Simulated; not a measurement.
## Is this BeZn3Se4 structure a true minimum?

The cell was found from a structure generator's guess, not taken from experiment.

All numbers below come from DFT PBE, scalar-relativistic, plane waves, PAW. Settings: cutoff 420 eV, Γ-centred mesh 8×8×8 on the computed 8-atom cell, Gaussian smearing of 0.02 eV; no spin polarisation.

The cell below (8 atoms, space group I-42m (No. 121)) is relaxed within its symmetry.

```yaml
crystal:
  lattice:
    - [-2.79715, 2.79715, 5.57649]
    - [2.79715, -2.79715, 5.57649]
    - [2.79715, 2.79715, -5.57649]
  atoms:
    - { symbol: Be, position: [0.00000, 0.00000, 0.00000] }
    - { symbol: Zn, position: [0.75000, 0.25000, 0.50000] }
    - { symbol: Zn, position: [0.50000, 0.50000, 0.00000] }
    - { symbol: Zn, position: [0.25000, 0.75000, 0.50000] }
    - { symbol: Se, position: [0.88504, 0.35089, 0.00000] }
    - { symbol: Se, position: [0.64911, 0.64911, 0.53415] }
    - { symbol: Se, position: [0.35089, 0.88504, 0.00000] }
    - { symbol: Se, position: [0.11496, 0.11496, 0.46585] }
```

For the test it was strained at random (σ = 1.5 % a component), the atoms were moved at random (σ = 0.10 Å), and all was relaxed again on a coarse 4×4×4 mesh (in the run’s order of axes) with 0.10 eV smearing, with no symmetry imposed.

**Question.** Does it come back?

**Answer.** It returns, within 1 meV/atom of the unmoved cell on that mesh and with the same symmetry when read at 0.1 Å. So it is stable against the distortions that fit this cell and that this random move excites. Modes that don't fit the cell aren't tested.

Wall time of the runs with 8 atoms in the input, where recorded: PBE single point, 14 s; PBE cell relaxation (2 runs), 4.4 to 4.7 min each. They ran on one thread of AMD EPYC (Zen 3). Launch command: `dft run input.yaml --threads 1 --pin off --max-ram 2560MiB --backend cpu --events-out ev --progress --plain --runs-dir out`. This isn't a like-for-like benchmark. The hosts were shared, and the program was a development build.
